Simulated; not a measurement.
The calculation used DFT PBE, scalar-relativistic, plane waves, PAW. Cutoff 420 eV, Γ-centred meshes of about 0.25 Å⁻¹ or finer for metals and 0.3 Å⁻¹ for insulators (2π included), Gaussian smearing. No spin polarisation.

Relaxed forms of HfH₃Cl:

Cell 1.

```
CELL_PARAMETERS angstrom
3.16221 0.00000 0.00000
-0.00075 3.72988 0.00000
-0.92790 -1.16861 6.70502
ATOMIC_POSITIONS crystal
Hf 0.99988 0.98777 0.10149
H 0.03231 0.52286 0.21188
H 0.55489 0.96409 0.28891
H 0.49509 0.26778 0.08501
Cl 0.41783 0.69750 0.82271
```

Cell 2.

```
CELL_PARAMETERS angstrom
3.50309 0.00000 0.00000
0.00000 3.50309 0.00000
0.00000 0.00000 4.22428
ATOMIC_POSITIONS crystal
Hf 0.50000 0.50000 0.65932
H 0.00000 0.50000 0.45432
H 0.50000 0.00000 0.45432
H 0.50000 0.50000 0.17943
Cl 0.00000 0.00000 0.94281
```

Cell 3.

```
CELL_PARAMETERS angstrom
3.43889 0.00000 0.00000
-1.71945 2.97817 0.00000
0.00000 0.00000 11.98788
ATOMIC_POSITIONS crystal
Hf 0.33333 0.66667 0.13993
Hf 0.66667 0.33333 0.86007
H 0.33333 0.66667 0.95992
H 0.33333 0.66667 0.80481
H 0.00000 0.00000 0.86970
H 0.66667 0.33333 0.04008
H 0.66667 0.33333 0.19519
H 0.00000 0.00000 0.13030
Cl 0.33333 0.66667 0.33542
Cl 0.66667 0.33333 0.66458
```

Their energies and Kohn–Sham gaps, in order of energy:

```csv
row,ΔE (meV/atom),gap on mesh (eV)
a,0,none
b,48,1.98
c,57,1.18
```

Task: Which row belongs to which cell?

Result: Row a is cell 3, row b is cell 1, row c is cell 2. Counting Cl or H atoms around Hf (for each partner element, those within 1.25 times its shortest distance or 1.15 times the sum of covalent radii, where it is the nearest in units of that sum or under 1.3; a plus sign parts groups by distance over the sum of covalent radii): cell 1 (P1, 15.8 Å³/atom) has Hf 8; cell 2 (P4mm, 10.4 Å³/atom) has Hf 10; cell 3 (P-3m1, 12.3 Å³/atom) has Hf 1+10.

Gaps are read on each cell's k mesh and can be smaller between its points; Kohn–Sham gaps at this level usually fall short of measured ones, and a small gap can close altogether. No dispersion correction is applied, so the spacing and binding between layers, chains or molecules are poorly described (P1, P-3m1), and this can change margins and order among such cells. Spin–orbit coupling, which can matter for Hf, is left out. The zero gap of P-3m1 may come from the functional, which often closes small gaps, or the cell may be a true semimetal. With hydrogen, zero-point motion can shift such differences by 10 meV/atom or more. With atoms moved at random, cell 2 (by 15 meV/atom) and cell 3 (by 21 meV/atom) fell into a lower structure and cell 1 came back.

Wall time of the runs, where recorded: PBE cell relaxation (3 runs, 5 to 10 atoms), 23 s to 2.1 min each on one thread; PBE phonon run, 19 min on 3 threads. They ran on Intel Xeon 6975P-C (Granite Rapids). Launch command of the longest: `dft run input.yaml --threads 3 --pin off --max-ram 7680MiB --backend cpu --events-out ev --progress --plain --runs-dir out`. This isn't a like-for-like benchmark. The hosts were shared with other jobs. The program was a development build.
